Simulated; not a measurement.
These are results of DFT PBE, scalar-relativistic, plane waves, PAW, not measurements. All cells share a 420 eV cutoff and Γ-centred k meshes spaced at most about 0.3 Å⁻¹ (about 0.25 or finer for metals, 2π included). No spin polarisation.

All energies are static (0 K, no zero-point motion).

Question: Order these relaxed structures of Al₄VN₂ by energy, lowest first, with the energy over the lowest of them.
A.

```xyz
7
Lattice="2.8750 0.0000 0.0000 -1.4375 2.4898 0.0000 0.0000 0.0000 11.8046" Properties=species:S:1:pos:R:3 pbc="T T T"
Al    1.4375    0.8299    2.4142
Al    0.0000    1.6599    9.3904
Al    0.0000    1.6599    4.7604
Al    1.4375    0.8299    7.0443
V     0.0000    0.0000    0.0000
N     1.4375    0.8299   10.4673
N     0.0000    1.6599    1.3374
```

B.

```xyz
7
Lattice="3.0000 0.0000 0.0000 -1.5000 2.5980 0.0000 0.0000 0.0000 12.0777" Properties=species:S:1:pos:R:3 pbc="T T T"
Al    1.5000    0.8660    4.6405
Al    0.0000    1.7320    2.0158
Al    0.0000    1.7320    7.4372
Al    1.5000    0.8660   10.0618
V     0.0000    0.0000    0.0000
N     0.0000    1.7320    3.9026
N     1.5000    0.8660    8.1750
```

C.

```xyz
7
Lattice="-1.3982 1.3982 10.5903 1.3982 -1.3982 10.5903 1.3982 1.3982 -10.5903" Properties=species:S:1:pos:R:3 pbc="T T T"
Al    0.0000    0.0000    8.6522
Al    0.0000    0.0000   16.8870
Al    0.0000    0.0000   12.5285
Al    0.0000    0.0000    4.2937
V     0.0000    0.0000    0.0000
N     0.0000    0.0000   18.9468
N     0.0000    0.0000    2.2339
```

Answer: B (0 meV/atom), A (74 meV/atom), C (171 meV/atom). Forms: B P-3m1; A P-3m1; C I4/mmm. Counting Al or V atoms around N (for each partner element, those within 1.25 times its shortest distance or 1.15 times the sum of covalent radii, where it is the nearest in units of that sum or under 1.3): B has N 4; A has N 6; C has N 6. All come from invented guesses.

A magnetic state wasn't ruled out in cells without spin, among them P-3m1 at 13.4 Å³/atom, P-3m1 at 12.1 Å³/atom, I4/mmm. Cells relaxed within their symmetry can be saddle points. Some structure types and database cells were kept out of the candidates from the start, so a known form may be missing.
